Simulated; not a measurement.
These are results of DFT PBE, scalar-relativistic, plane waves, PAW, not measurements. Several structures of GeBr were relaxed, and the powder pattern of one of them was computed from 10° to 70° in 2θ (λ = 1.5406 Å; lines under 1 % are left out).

Cu Kα1 powder pattern (kinematic, no thermal factors).
2θ (°) (relative intensity): 35.08 (100), 50.46 (17), 62.94 (36)

Question: Which structure gives it?
A. Space group Fm-3m (No. 225), cubic, a = 6.050 Å. Around Ge lie 6 Br at 3.02 Å; Br is surrounded by 6 Ge at 3.02 Å.
B. Space group R-3m (No. 166), trigonal, a = 3.559 Å, c = 13.405 Å. Ge is surrounded by 6 Br at 3.04 Å and 6 Ge at 3.56 Å; Br has 6 Ge at 3.04 Å and 6 Br at 3.56 Å.
C. Space group Pm-3m (No. 221), cubic, a = 3.614 Å. Around Ge lie 8 Br at 3.13 Å and 6 Ge at 3.61 Å; around Br lie 8 Ge at 3.13 Å and 6 Br at 3.61 Å.

Answer: C. Its strongest line, at 2θ = 35.08°, has d = λ/(2 sin θ) = 2.556 Å and is the (1 1 0) reflection of the conventional Pm-3m cell with a = 3.614 Å. The others have their strongest lines at 29.5° (A); 31.9° (B).

The cells needn't be stable.
